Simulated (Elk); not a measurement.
From one compound to its isoelectronic neighbours

The nuclei carry fractional charges, and the cell as many electrons: an alchemical model of alloying.

The cell is held:

```
cell (Å)
  0.0000 2.6454 2.6454
  2.6454 0.0000 2.6454
  2.6454 2.6454 0.0000
atom  nuclear charge  fractional position
  1  51.00  0.0000 0.0000 0.0000
  2  33.00  0.5000 0.5000 0.5000
```

The cell is a prototype at a set volume, not relaxed; it needn't be the stable phase.

All numbers are PBE results (scalar-relativistic) from Elk 11.2.3 (with local patches), with a Γ-centred 10×10×10 k mesh, Fermi–Dirac smearing of 0.027 eV, R·Kmax = 7.5, lmax = 8, sphere radii Sb 2.37, As 2.37 bohr, no spin polarisation. Methods: all-electron APW+lo with Dirac cores.

Spin–orbit coupling is left out of the bands (the Dirac cores keep it), which matters for the heavy atoms. Elk's basis wasn't converged run by run.

Atoms 1, 2 change charge, one up and one down. A fractional atom takes the basis of the next heavier element. N(EF) comes from the interpolated density of states, gaps from the mesh and a band path.

```
                     charges  gap (eV)  N(EF), interpolated DOS (states/eV/atom)  sphere electrons − Z, atom 1  interstitial electrons
      50.00 (Sn), 34.00 (Se)      0.00                                      0.06                        -2.244                   3.572
50.50 (Sn–Sb), 33.50 (As–Se)      0.00                                      0.08                        -2.379                   3.711
      51.00 (Sb), 33.00 (As)      0.00                                      0.18                             ?                       ?
```

Problem. What belongs in the row "51.00 (Sb), 33.00 (As)", column "sphere electrons − Z, atom 1"?

Solution. -2.467.

Problem. Fill in "interstitial electrons" for the row "51.00 (Sb), 33.00 (As)".

Solution. 3.817.

Run times: 3 timed runs behind this (inputs of 2 atoms) took 42 to 48 s of wall time each, on one thread of AMD EPYC 7571. Launch command: `OMP_NUM_THREADS=1 elk`. The hosts were shared with other jobs.
